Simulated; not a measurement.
The calculation used an electronic-structure code, DFT PBE, scalar-relativistic, plane waves, PAW. Settings: cutoff 420 eV, Γ-centred meshes spaced at most about 0.3 Å⁻¹, and about 0.25 Å⁻¹ or finer for metals (2π included), Gaussian smearing. Spin is collinear in cells that carry moments; the others ran without spin or lost their moments.

Energies over the elements count from the elements' standard structures at the same level, with no fitted energy shifts.

All energies are static (0 K, no zero-point motion). Only the structures computed here compete, so a lower one can exist. These runs have no spin–orbit coupling, which can matter for Te. The reference forms of As and Te are held partly by dispersion forces, which this level lacks.

A search for Ti₂TeAs₂ gave 8 distinct relaxed structures. Coordination counts As or Te atoms around Ti (for each partner element, those within 1.25 times its shortest distance or 1.15 times the sum of covalent radii, where it is the nearest in units of that sum or under 1.3). Cells relaxed within their symmetry can be saddle points.

Problem. What is the best candidate for Ti₂TeAs₂?

Solution. The one with space group R3m (No. 160), reached from: a cell proposed by chemical analogy. It has a = 3.670 Å, c = 26.981 Å, 21.0 Å³/atom, no gap on the mesh. Ti on its first site is surrounded by 6 As at 2.56–2.61 Å; around Ti on its second site lie 3 As at 2.57 Å and 3 Te at 2.78 Å; Te is surrounded by 3 Ti at 2.78 Å; As on its first site is surrounded by 3 Ti at 2.56 Å; 1 more site not described. Its energy over the elements is −0.66 eV/atom. A negative formation energy is needed for stability but isn't enough: competing phases decide. An observed structure of this formula, if there is one, may be missing.

```yaml
crystal:
  lattice:
    - [1.83505, 1.05947, 8.99352]
    - [-1.83505, 1.05947, 8.99352]
    - [0.00000, -2.11894, 8.99352]
  atoms:
    - { symbol: Ti, position: [0.39023, 0.39023, 0.39023] }
    - { symbol: Ti, position: [0.61297, 0.61297, 0.61297] }
    - { symbol: Te, position: [0.21276, 0.21276, 0.21276] }
    - { symbol: As, position: [0.77683, 0.77683, 0.77683] }
    - { symbol: As, position: [0.00020, 0.00020, 0.00020] }
```

Problem. How much higher is the I4/mmm structure with 19.3 Å³/atom and coordination Ti 8 (reached from: GdFe2B2 type (I4/mmm))?

Solution. 180 meV/atom. It has no gap on its mesh. It has parallel moments up to 0.2 μB.

Problem. How much higher is the P3m1 structure with 21.8 Å³/atom and coordination Ti 6 (reached from: random cell)?

Solution. 59 meV/atom. It has no gap on its mesh.
